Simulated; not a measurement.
Theory: DFT PBE, scalar-relativistic, plane waves, PAW. Cutoff 420 eV, Γ-centred meshes of about 0.25 Å⁻¹ or finer for metals and 0.3 Å⁻¹ for insulators (2π included), Gaussian smearing. No spin polarisation.

Relaxed structures of HfB2N4, with energies over the first row. Coordination counts N atoms around B and Hf (those within 1.25 times the shortest such distance or 1.15 times the sum of covalent radii, 1.27 where that leaves under three; a plus sign parts nearer from farther groups).

```
#  form                              sites  V (Å³/atom)  coordination  ΔE (meV/atom)
1    P1  Hf 1a; B 1a, 1a; N 1a, 1a, 1a, 1a         10.8     Hf 6, B 3              0
2   I-4              Hf 2a; B 2d, 2b; N 8g          9.0   Hf 4+4, B 4            318
```

A further structure, relaxed alike:

```
Hf B N
1.0
     2.94545    0.00000    0.00000
     0.00000    4.34562    2.28489
     0.00000   -4.34562    2.28489
Hf B N
1 2 4
Direct
  0.00000 0.33028 0.33028
  0.50000 0.69648 0.05118
  0.50000 0.05118 0.69648
  0.00000 0.67934 0.85576
  0.00000 0.85576 0.67934
  0.50000 0.03780 0.38142
  0.50000 0.38142 0.03780
```

Q: Where does it fall in the ranking, and at what energy?

A: It falls between rows 1 and 2, 131 meV/atom above row 1, with space group Amm2 (No. 38) and 8.4 Å³/atom. Counting N atoms around B and Hf, this cell has Hf 6+2, B 2+2 and row 1 has Hf 6, B 3. This cell and row 1 both hold N–N pairs. Hf is surrounded by 6 N at 2.14–2.17 Å, 2 N at 2.68 Å and 2 Hf at 2.95 Å; around B lie 2 N at 1.51–1.54 Å and 2 N at 1.73 Å; N on its first site is surrounded by 1 N at 1.53 Å, 2 B at 1.73 Å, 1 Hf at 2.14 Å, 4 N at 2.57–2.60 Å and 1 Hf at 2.68 Å; N on its second site is surrounded by 2 B at 1.51–1.54 Å and 2 Hf at 2.17 Å.

Spin–orbit coupling, which can matter for Hf, is left out. With atoms moved at random, row 1 came back. Row 2 and the further cell had no clear such test and can be saddle points.

Wall time of the runs, where recorded: PBE cell relaxation (3 runs, 7 atoms), 24 s to 2.2 min each on one thread; PBE phonon run, 16 min on 3 threads. They ran on AMD EPYC 9R45 (Zen 5). Launch command of the longest: `dft run input.yaml --threads 3 --pin off --max-ram 7680MiB --backend cpu --events-out ev --progress --plain --runs-dir out`. This isn't a like-for-like benchmark. The hosts were shared, and the program was a development build.
